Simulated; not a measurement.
# LaSb: the cell at several levels of theory

One table from this session's results is given with a row withheld; the runs are named, their logs left out.

Program: an electronic-structure code. PAW datasets, plane waves, zero pressure. The cell comes from a prototype generator: it can be a known phase or a hypothetical one. Spin polarisation is off.

## The cell

Space group P6_3/mmc (No. 194), hexagonal; a = 5.840 Å, c = 7.299 Å in the conventional setting, 53.89 Å³ an atom. La has 5 Sb at 3.37–3.65 Å; Sb has 5 La at 3.37–3.65 Å.

The structure in full:

```
La Sb
1.0
     5.83955    0.00000    0.00000
    -2.91977    5.05719    0.00000
     0.00000    0.00000    7.29904
La Sb
2 2
Direct
  0.33333 0.66667 0.25000
  0.66667 0.33333 0.75000
  0.66667 0.33333 0.25000
  0.33333 0.66667 0.75000
```

Set-up of the first run:

Contents of input.yaml:

```yaml
crystal:
  lattice:
    - [5.8395451252, 0.0, 0.0]
    - [-2.9197725626, 5.057194425, 0.0]
    - [0.0, 0.0, 7.2990435]
  atoms:
    - { symbol: La, position: [0.3333333333, 0.6666666667, 0.25] }
    - { symbol: La, position: [0.6666666667, 0.3333333333, 0.75] }
    - { symbol: Sb, position: [0.6666666667, 0.3333333333, 0.25] }
    - { symbol: Sb, position: [0.3333333333, 0.6666666667, 0.75] }
kpoints:
  mp_grid: { grid: [6, 6, 4] }
hamiltonian:
  xc: pbe
scf:
  occupations: { method: fermi_dirac, width: 0.02 }
relax:
  f_tol: 0.005
  cell: {}
```

Started as:

```sh
dft run input.yaml --threads 2 --pin off --max-ram 2211MiB --backend cpu --events-out ev --progress --plain --runs-dir out
```

Among the steps run: Relaxing with PBE; Relaxing with r2SCAN; Relaxing with PBEsol; LDA: cell and atoms; Relaxation with HSE06.

One of the session's tables, all rows but one given; the rest of the session is left out.

| level | a (Å) | c (Å) | volume (Å³/atom) |
| --- | --- | --- | --- |
| PBE | 5.562 | 6.484 | 43.429 |
| r2SCAN | 5.555 | 6.501 | 43.435 |
| PBEsol | 5.484 | 6.397 | 41.647 |
| LDA | ? | ? | ? |
| HSE06 | 5.533 | 6.524 | 43.234 |

Q: Estimate the row for LDA from the others.

The run gave: a (Å): 5.435; c (Å): 6.350; volume (Å³/atom): 40.606. In the column «a (Å)» it is the lowest.

What this shows: From the start to the first minimum the volume moved by -19.4 %. The volume spreads over 7.0 % between the levels. LDA's volume lies 6.5 % below PBE's. The meshes differ: PBE 6×6×4, r2SCAN 6×6×4, PBEsol 6×6×4, LDA 6×6×4, HSE06 6×6×2.

Wall time of the runs with 4 atoms in the input: PBEsol relaxation, 35 s; LDA relaxation, 35 s; r2SCAN relaxation, 66 s; PBE relaxation, 70 s; HSE06 relaxation, 14 min. They ran on 2 threads (processor not recorded). The times give a sense of scale, and aren't a controlled comparison. The program was a development build.
